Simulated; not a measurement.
# Ge₃P₅ polymorphs, one row open

Theory: DFT PBE, scalar-relativistic, plane waves, PAW. Settings: cutoff 420 eV, Γ-centred meshes spaced at most about 0.3 Å⁻¹, and about 0.25 Å⁻¹ or finer for metals (2π included), Gaussian smearing. No spin polarisation.

All energies are static (0 K, no zero-point motion). Rows are sorted by volume; energies count from the lowest form computed. Coordination counts P atoms around Ge (those within 1.25 times the shortest such distance or 1.15 times the sum of covalent radii, 1.27 where that leaves under three; a plus sign parts nearer from farther groups; a slash parts the counts of unlike sites).

| row | form | source | atoms | coordination | V (Å³/atom) | gap on mesh (eV) | ΔE (meV/atom) |
| --- | --- | --- | --- | --- | --- | --- | --- |
| 1 | Pm-3m | invented | 8 | Ge 6 | 16.8 | 0 | 54 |
| 2 | I4/mmm | invented | 8 | Ge 6 | 16.8 | 0 | 65 |
| 3 | I4/mmm | invented | 8 | Ge 4/5 | 16.8 | 0 | ? |
| 4 | R3m | invented | 8 | Ge 3+3 | 17.8 | 0 | 0 |
| 5 | R3m | invented | 8 | Ge 3+1 | 22.3 | 0 | 80 |
| 6 | P-3m1 | invented | 16 | Ge 3 | 24.7 | 0.58 | 6 |

The cell of row 3:

```cif
data_structure
_symmetry_space_group_name_H-M 'I4/mmm'
_symmetry_Int_Tables_number 139
_cell_length_a 5.1254
_cell_length_b 5.1254
_cell_length_c 10.2538
_cell_angle_alpha 90.000
_cell_angle_beta 90.000
_cell_angle_gamma 90.000
_cell_volume 269.36
loop_
_atom_site_label
_atom_site_type_symbol
_atom_site_symmetry_multiplicity
_atom_site_Wyckoff_symbol
_atom_site_fract_x
_atom_site_fract_y
_atom_site_fract_z
_atom_site_occupancy
Ge1 Ge 4 e 0.00000 0.00000 0.24438 1
Ge2 Ge 2 b 0.50000 0.50000 0.00000 1
P1 P 4 d 0.00000 0.50000 0.25000 1
P2 P 2 a 0.00000 0.00000 0.00000 1
P3 P 4 c 0.00000 0.50000 0.00000 1
```

Question: How far above the lowest form does the open row lie?

Answer: 102 meV/atom, which puts it above row 5, the highest in the table. Counting P atoms around Ge, row 3 has Ge 4/5 and the lowest form (row 4) has Ge 3+3. Row 3 holds Ge–Ge units of three or more atoms (shortest 2.62 Å); the lowest form (row 4) holds P–P units of three or more atoms (shortest 2.25 Å).

An observed structure of this formula, if there is one, may be missing.

For metals, differences of a few meV/atom aren't resolved. No dispersion correction is applied, so the spacing and binding between layers, chains or molecules are poorly described (P-3m1), and this can change margins and order among such cells. Kohn–Sham gaps at this level usually fall short of measured ones. In R3m at 17.8 Å³/atom, Pm-3m, I4/mmm at 16.8 Å³/atom, R3m at 22.3 Å³/atom an odd number of electrons in the primitive cell allows no gap without spin; a larger cell or a magnetic state could open one. Cells relaxed within their symmetry can be saddle points. Some structure types and database cells were kept out of the candidates from the start, so a known form may be missing.

The open row, at 102 meV/atom, is a coloured simple-cubic network in which straight Ge–Ge–Ge units take the place of some Ge–P contacts. Rows 1 and 2 have the same volume but keep six P around each Ge, and they lie clearly lower. This suggests that the penalty is mainly chemical ordering: at fixed composition, each Ge–Ge contact in such a network also forces an extra P–P contact, at the expense of polar Ge–P bonds.

The drop to row 4 probably reflects a Peierls-like distortion, as in the heavier group 15 elements. With nearly half-filled p shells, six equal, electron-poor contacts split into three short, strong bonds and three weak ones. Lower coordination alone doesn't set the order, however, since row 5 is more open than rows 1 and 2 yet lies above both.

The near-tie between metallic row 4 and gapped, layered row 6 leaves the preferred form undecided. Nor does the ranking show whether any of these forms would survive decomposition into neighbouring germanium phosphides or the elements.
